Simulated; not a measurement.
# Pressure against volume in Be2CdTe3

The structure comes from a proposed guess, relaxed at this level; another structure or a mixture of phases may lie lower.

All numbers below come from an electronic-structure code, DFT PBE, scalar-relativistic, plane waves, PAW. Settings of the last relaxation (12-atom cell): 420 eV, 4×4×4 k points, Gaussian smearing of 0.02 eV, no spin polarisation.

```cif
data_structure
_symmetry_space_group_name_H-M 'Cmc2_1'
_symmetry_Int_Tables_number 36
_cell_length_a 12.6142
_cell_length_b 7.2967
_cell_length_c 6.8927
_cell_angle_alpha 90.000
_cell_angle_beta 90.000
_cell_angle_gamma 90.000
_cell_volume 634.42
loop_
_atom_site_label
_atom_site_type_symbol
_atom_site_symmetry_multiplicity
_atom_site_Wyckoff_symbol
_atom_site_fract_x
_atom_site_fract_y
_atom_site_fract_z
_atom_site_occupancy
Be1 Be 8 b 0.32797 0.15921 0.50036 1
Cd1 Cd 4 a 0.50000 0.32554 0.99983 1
Te1 Te 8 b 0.31345 0.14973 0.85971 1
Te2 Te 4 a 0.50000 0.70716 0.91003 1
```

The cell was set to several volumes, with shape and atoms relaxed at each where symmetry leaves them free. Pressure is positive in compression, and energies count from the lowest row.

| row | V (Å³/atom) | P (GPa) | ΔE (meV/atom) | gap on mesh (eV) |
| --- | --- | --- | --- | --- |
| 1 | 23.262 | 8.05 | 71.3 | 1.79 |
| 2 | 24.055 | 5.53 | 37.9 | 1.84 |
| 3 | 24.848 | ? | ? | ? |
| 4 | 25.641 | 1.56 | 3.8 | 1.92 |
| 5 | 26.434 | 0.00 | 0.0 | 1.95 |
| 6 | 27.227 | -1.34 | 3.4 | 1.95 |
| 7 | 28.020 | -2.48 | 12.9 | 1.91 |
| 8 | 29.077 | -3.75 | 33.6 | 1.82 |

Question: Find B = −V·ΔP/ΔV from rows 4 and 6 and from rows 1 and 2, and from the two its slope B′ and its value B0 at zero pressure.

Answer: Rows 4 and 6 give −(25.641 + 27.227)/2 × (-1.34 − (1.56))/(27.227 − 25.641) = 48.3 GPa at a mean pressure of 0.11 GPa. Rows 1 and 2 give −(23.262 + 24.055)/2 × (5.53 − (8.05))/(24.055 − 23.262) = 75.2 GPa at a mean pressure of 6.79 GPa. So B′ = (75.2 − 48.3)/(6.79 − (0.11)) = 4.03 and B0 = 48.3 − 4.03 × (0.11) = 47.9 GPa. A third-order Birch–Murnaghan fit to all the energies gives B0 = 48.1 GPa and B′ = 4.2.

Question: Estimate the pressure and energy of row 3.

Answer: From row 5, V0 = 26.434 × (1 + (0.00)/47.9) = 26.434 Å³/atom. Murnaghan's form P = (B0/B′)·[(V0/V)^B′ − 1] gives (47.9/4.03) × [(26.434/24.848)^4.03 − 1] = 3.37 GPa; the computed pressure is 3.39 GPa, so the estimate is off by -0.02 GPa. The work of compression from row 4, with the mean of the two pressures, gives ΔE = 3.8 + (3.37 + 1.56)/2 × (25.641 − 24.848)/160.2 × 1000 = 16.0 meV/atom (1 eV/Å³ = 160.2 GPa); the computed value is 15.9 meV/atom.

Question: Fit the gap against pressure through the other rows and estimate it at the computed pressure of row 3.

Answer: Over the 7 rows the mean pressure is 1.0814 GPa and the mean gap is 1.883 eV. The sums of products of deviations are S_xx = 111.6 and S_xy = -0.8481, so the slope is -0.8481/111.6 = -0.007599 (r = -0.50, rms misfit 0.05 eV). At 3.39 GPa the line gives 1.883 + (-0.007599) × (3.39 − 1.0814) = 1.87 eV. The computed value is 1.88 eV, so the line is off by -0.01 eV, less than the largest miss among the fitted rows (0.10 eV). The rows follow a line poorly: the gap bends, or the lowest transition changes along the series.

These runs have no spin–orbit coupling, which can matter for Te. Kohn–Sham gaps at this level usually fall short of measured ones. The missing spin–orbit coupling can work the other way here. All volumes keep the k mesh of the relaxed cell. A later test with randomly moved atoms came back to the same energy, though modes that don't fit the test's cell weren't probed.

Wall time of the runs with 12 atoms in the input, where recorded: PBE fixed-volume relaxation (7 runs), 3.7 to 4.7 min each; PBE cell relaxation (2 runs), 3.2 to 5.3 min each. They ran on one thread of Arm Neoverse V2. Launch command: `dft run input.yaml --threads 1 --pin off --max-ram 2560MiB --backend cpu --events-out ev --progress --plain --runs-dir out`. This isn't a like-for-like benchmark. The hosts were shared with other jobs. The program was a development build.
